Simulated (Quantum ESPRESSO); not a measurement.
Crystal: TiAs.

```
Ti As
1.0
     0.00000    2.88157    2.88157
     2.88157    0.00000    2.88157
     2.88157    2.88157    0.00000
Ti As
1 1
Direct
  0.00000 0.00000 0.00000
  0.75000 0.75000 0.75000
```

The cell was built by a generator and needn't be a form met in nature.

Base run:

```yaml
Program: Quantum ESPRESSO 7.5
Functional: PBE
Potentials_or_basis: SSSP 1.3 efficiency PBE
Cutoff: 748 eV
Density_cutoff: 5987 eV
k_mesh: 8 × 8 × 8
Occupations: fermi-dirac, width 0.05 eV
Spin: no spin polarisation
Hubbard_terms: Ti d U = 4 eV
```

Its results: band gap on the k mesh none (metal or under the smearing width); pressure 3.1 GPa.

Problem. After a change of settings the same cell gave: band gap on the k mesh none (metal or under the smearing width); pressure 2.3 GPa. Which change was it?
A. hubbard terms from Ti d U = 4 eV to Ti d U = 1 eV
B. hubbard terms from Ti d U = 4 eV to Ti d U = 3 eV
C. hubbard terms from Ti d U = 4 eV to none
D. potentials or basis from SSSP 1.3 efficiency PBE to PseudoDojo 0.4.1 SR PBE standard; cutoff from 748 eV to 1143 eV; density cutoff from 5987 eV to 4572 eV; hubbard terms from Ti d U = 4 eV to none; hubbard projectors from ortho-atomic to none; valence electrons from 17 to 27

Solution. B.

Caveats: U without spin polarisation on a metal has little footing; the U is typed as a test and isn't derived for this compound.

Wall time of the runs with 2 atoms in the input: PBE single point, 23 s on one thread of Arm Neoverse V1; PBE+U single point (7 runs), 33 to 45 s each on one thread of Arm Neoverse V1; PBE band structure, 2 min on one thread of Arm Neoverse V2. The times give a sense of scale, and aren't a controlled comparison. The hosts were shared, so the times are rough.
